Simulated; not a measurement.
Theory: DFT PBE, scalar-relativistic, plane waves, PAW. All cells share a 420 eV cutoff and Γ-centred k meshes spaced at most about 0.3 Å⁻¹ (about 0.25 or finer for metals, 2π included). No spin polarisation.

Temperature and zero-point effects are left out.

Compare these two cells of Ge₂Sb₂O, each relaxed at this level.

A. Space group I4/mmm (No. 139), tetragonal, a = 5.898 Å, c = 6.508 Å. Around Ge lie 1 O at 1.80 Å, 1 Ge at 2.90 Å and 4 Sb at 2.95 Å; Sb has 4 Ge at 2.95 Å, 2 Sb at 3.25 Å and 4 O at 3.37 Å; around O lie 2 Ge at 1.80 Å and 8 Sb at 3.37 Å.

B. Space group P4/mmm (No. 123), tetragonal, a = 3.402 Å, c = 9.019 Å. Around Ge lie 1 O at 2.52 Å and 4 Sb at 3.12 Å; Sb on its first site has 8 Ge at 3.12 Å and 4 Sb at 3.40 Å; Sb on its second site is surrounded by 4 O at 2.41 Å; O has 4 Sb at 2.41 Å and 2 Ge at 2.52 Å.

Question: Which is lower in energy, and by how much?

Answer: A is lower, by 268 meV/atom. A has space group I4/mmm (No. 139), 22.6 Å³/atom and no gap on its mesh; B has space group P4/mmm (No. 123), 20.9 Å³/atom and no gap. Counting Ge or Sb atoms around O (for each partner element, those within 1.25 times its shortest distance or 1.15 times the sum of covalent radii, where it is the nearest in units of that sum or under 1.3), A has O 2 and B has O 4. The lower one is the more open, so pressure narrows the difference. Both come from invented guesses. The lowest form computed isn't among them: it has space group P4/mmm (No. 123), 21.3 Å³/atom and lies 18 meV/atom below the best shown.

These runs have no spin–orbit coupling, which can matter for Sb. The zero gap of I4/mmm, P4/mmm may come from the functional, which often closes small gaps. Cells relaxed within their symmetry can be saddle points. Some types were kept out of the candidates beforehand, so the set may lack a known form.
